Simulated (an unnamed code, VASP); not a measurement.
One calculation of CuO, two programs

```
Cu O
1.0
     3.17953    0.00000    0.00000
    -1.58977    2.75356    0.00000
     0.00000    0.00000    4.43149
Cu O
2 2
Direct
  0.00000 0.00000 0.00000
  0.00000 0.00000 0.50000
  0.33333 0.66667 0.25000
  0.66667 0.33333 0.75000
```

Measurements of this composition are mostly on another form, of space group No. 15.

Alike in both runs: task single point; functional PBE; k mesh 10 × 10 × 6; occupations fermi-dirac, width 0.05 eV; no spin polarisation.

|  | VASP | unnamed code |
| --- | --- | --- |
| version | VASP 6.6.1 | unnamed code |
| potentials or method | VASP PAW PBE potentials, release 64 (Cu, O) | unnamed-code PAW |
| plane-wave cutoff (eV) | 520 | 420 |
| valence electrons in the cell | 34 | 50 |

```tsv
	VASP	unnamed code	unnamed code less VASP
gap on the k mesh at the Fermi level (eV)	none	none	-
pressure (GPa)	6.6	6.2	-0.37
largest component of the traceless stress (GPa)	31.45	31.23	-0.226
```

A gap of «none» marks a metal or a gap that the smearing closes. The functional is the same, so the differences come from potentials, cutoffs and numerics. The two sets of potentials don't hold the same shells in valence.

Caveats: the run has no spin polarisation; semilocal functionals often make such compounds metallic where correlation or magnetic order opens a gap, which also shifts bond lengths; the pressure holds a Pulay correction of +0.8 GPa for the finite cutoff (unnamed code).

Run times:

|  | VASP | unnamed code |
| --- | --- | --- |
| wall time | not given | 4.3 s |
| run on | 1 core | 2 threads |
| processor | Intel Xeon 6975P-C (Granite Rapids) | AMD EPYC (Zen 3) |
| launch command | `mpirun -np 1 vasp_std > vasp.out` | `dft run input.yaml --threads 2 --pin off --max-ram 5632MiB --backend cpu --events-out ev --progress --plain --runs-dir out` |

Each time is that of a single run on a host shared with other jobs, which can slow it. A time includes anything else that the run computed. The unnamed code was a development build. These times show the scale of the cost.
